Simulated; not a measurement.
The elements of this relaxed trial crystal are hidden behind letters.

```
lattice vectors (Å)
   1.5870   -2.2476    0.0000
   1.5870    2.2476    0.0000
   0.0000    0.0000    9.0019
fractional positions
X 0.0000 0.0000 0.0000
Z 0.5000 0.5000 0.7507
Z 0.5000 0.5000 0.2493
Z 0.0000 0.0000 0.5000
```

The calculation used an electronic-structure code, DFT PBE, scalar-relativistic, plane waves, PAW. Cutoff 420 eV, Γ-centred 14×14×4 mesh (4-atom cell), Gaussian smearing of 0.10 eV, no spin polarisation.

| Quantity | Value |
| --- | --- |
| Space group | Cmmm (No. 65) |
| Conventional cell | a = 3.174 Å, b = 4.495 Å, c = 9.002 Å |
| Volume per atom | 16.05 Å³ |
| Density | 16.74 g/cm³ |
| Energy over the elements | +0.01 eV/atom |
| Gap on the 14×14×4 mesh of the 4-atom cell | 0 eV (a metal) |

Energies are uncorrected and count from the elements' standard states at the same level.

Task: X is a d-block element of period 5 and Z is a d-block element of period 6. Which elements are they?

Result: X = Mo, Z = W, so the formula is MoW3. Density times volume gives a mean mass of 16.74 × 16.05/1.6605 = 161.8 u per atom, and this set has 161.9 u. Around Mo lie 4 W at 2.75 Å, 4 Mo at 2.75 Å, 2 Mo at 3.17 Å and 4 W at 3.18 Å; W on a site of symmetry mm2 is surrounded by 2 Mo at 2.75 Å, 6 W at 2.75–2.76 Å, 4 W at 3.17–3.18 Å and 2 Mo at 3.18 Å; W on a site of symmetry mmm has 8 W at 2.75–2.76 Å and 6 W at 3.17–3.18 Å. Other sets within the hints have nearly the same mass, so mass alone doesn't settle it; this one was computed.

These runs have no spin–orbit coupling, which can matter for W. A structure relaxed within its symmetry needn't be a true minimum.

Wall times with 4 atoms in the input, where recorded: PBE single point, 12 s; PBE cell relaxation (2 runs), 21 s to 2 min each. They ran on one thread of Arm Neoverse V1. Launch command: `dft run input.yaml --threads 1 --pin off --max-ram 2560MiB --backend cpu --events-out ev --progress --plain --runs-dir out`. This isn't a like-for-like benchmark. The hosts were shared, and the program was a development build.
